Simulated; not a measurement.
## Is this Sn3GeO8 structure a true minimum?

The structure comes from a generated guess, relaxed at this level; another structure or a mixture of phases may lie lower.

All numbers below come from DFT PBE, scalar-relativistic, plane waves, PAW. Cutoff 420 eV; k points 6×6×6 on the computed 12-atom cell (Γ-centred); Gaussian smearing, width 0.02 eV; no spin polarisation.

The cell below (12 atoms, space group R-3 (No. 148)) is relaxed within its symmetry.

```
Sn Ge O
1.0
     3.54819    2.04855    2.98799
    -3.54819    2.04855    2.98799
     0.00000   -4.09710    2.98799
Sn Ge O
3 1 8
Direct
  0.50000 0.00000 0.00000
  0.00000 0.50000 0.00000
  0.00000 0.00000 0.50000
  0.50000 0.50000 0.50000
  0.81769 0.35057 0.66173
  0.14838 0.14838 0.14838
  0.66173 0.81769 0.35057
  0.35057 0.66173 0.81769
  0.18231 0.64943 0.33827
  0.85162 0.85162 0.85162
  0.33827 0.18231 0.64943
  0.64943 0.33827 0.18231
```

For the test it was strained at random (σ = 1.5 % a component), the atoms were moved at random (σ = 0.05 Å), and all was relaxed again on a coarse 3×3×3 mesh (in the run’s order of axes) with 0.10 eV smearing, with no symmetry imposed.

Q: Does it come back?

A: It returns, within 1 meV/atom of the unmoved cell on that mesh and with the same symmetry when read at 0.1 Å. So it is stable against the distortions that fit this cell and that this random move excites. Modes that don't fit the cell aren't tested.

Wall time of the runs with 12 atoms in the input, where recorded: PBE single point, 6.3 s; PBE cell relaxation (2 runs), 54 s to 1.8 min each. They ran on one thread of Arm Neoverse V2 or Intel Xeon at 2.7 GHz. Launch command: `dft run input.yaml --threads 1 --pin off --max-ram 2560MiB --backend cpu --events-out ev --progress --plain --runs-dir out`. Each time covers all that its run computed. The hosts were shared, so the times are rough. The program was a development build.
